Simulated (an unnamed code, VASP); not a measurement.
# One calculation of Ni, two programs

Contents of INCAR:

```
SYSTEM = Ni
ALGO     = Normal         ! electronic algorithm
EDIFF    = 1E-7           ! SCF threshold, eV
ENCUT    = 520            ! plane-wave cutoff, eV
GGA      = RE             ! functional
ISIF     = 2              ! what is computed and relaxed
ISMEAR   = -1             ! smearing method
LASPH    = .True.         ! aspherical terms in the spheres
LCHARG   = .False.        ! write CHGCAR
LREAL    = .False.        ! projectors in reciprocal space
LWAVE    = .False.        ! write WAVECAR
NBANDS   = 11             ! bands
NELM     = 80             ! most SCF steps
PREC     = Accurate       ! precision mode
SIGMA    = 0.1            ! smearing width, eV
```

KPOINTS

```
k-points
0
Gamma
  15 15 15
  0 0 0
```

File POSCAR:

```
Ni
1.0
    2.2468877504      0.0000000000      0.0000000000
    0.0000000000      2.2468877504      0.0000000000
    0.0000000000      0.0000000000      2.2468877504
Ni
1
Direct
    0.0000000000      0.0000000000      0.0000000000
```

Input for the unnamed code:

```yaml
crystal:
  lattice:
    - [2.2468877504, 0.0, 0.0]
    - [0.0, 2.2468877504, 0.0]
    - [0.0, 0.0, 2.2468877504]
  atoms:
    - { symbol: Ni, position: [0.0, 0.0, 0.0] }
hamiltonian:
  xc: revpbe
  pseudopotentials:
    kind: paw
    paw:
      Ni: "pseudopotentials/Ni.paw"
basis:
  ecutwfc: 420
  fft_grid_basis: typed
kpoints:
  mp_grid: { grid: [15, 15, 15], shift: [0, 0, 0] }
magnetization:
  spin_polarized: false
scf:
  occupations: { method: fermi_dirac, width: 0.1 }
  lower_state_search: "off"
output:
  stress: true
  write_density: true
  write_potential: true
  elf: true
  volumetric_format: npy
```

Alike in both runs: task single point; functional revPBE; k mesh 15 × 15 × 15; occupations fermi-dirac, width 0.1 eV; no spin polarisation.

```csv
,VASP,unnamed code
version,VASP 6.6.1,unnamed code
potentials or method,"VASP PAW PBE potentials, release 64 (Ni)","plane waves (420 eV) with PAW, scalar-relativistic"
plane-wave cutoff (eV),520,420
valence electrons in the cell,10,18
```

|  | VASP | unnamed code | unnamed code less VASP |
| --- | --- | --- | --- |
| pressure (GPa) | 22.9 | 23.2 | +0.25 |

The two sets of potentials don't hold the same shells in valence.

Caveats: so large a pressure means that the cell lies far from this level's equilibrium, or that cutoff or potentials fall short (VASP); the potentials were made for another functional, which shifts forces and pressure (VASP); the run has no spin polarisation. Spin polarisation is off, so any magnetic state and its effect on volume and gap are missing.

How long it took:

- unnamed code: 0.82 s of wall time on 2 threads of an Arm Neoverse V2.

Each time is that of a single run on a shared host, so it is rough. A run may also have computed things that aren't shown. The unnamed code was a development build. These times show the scale of the cost.
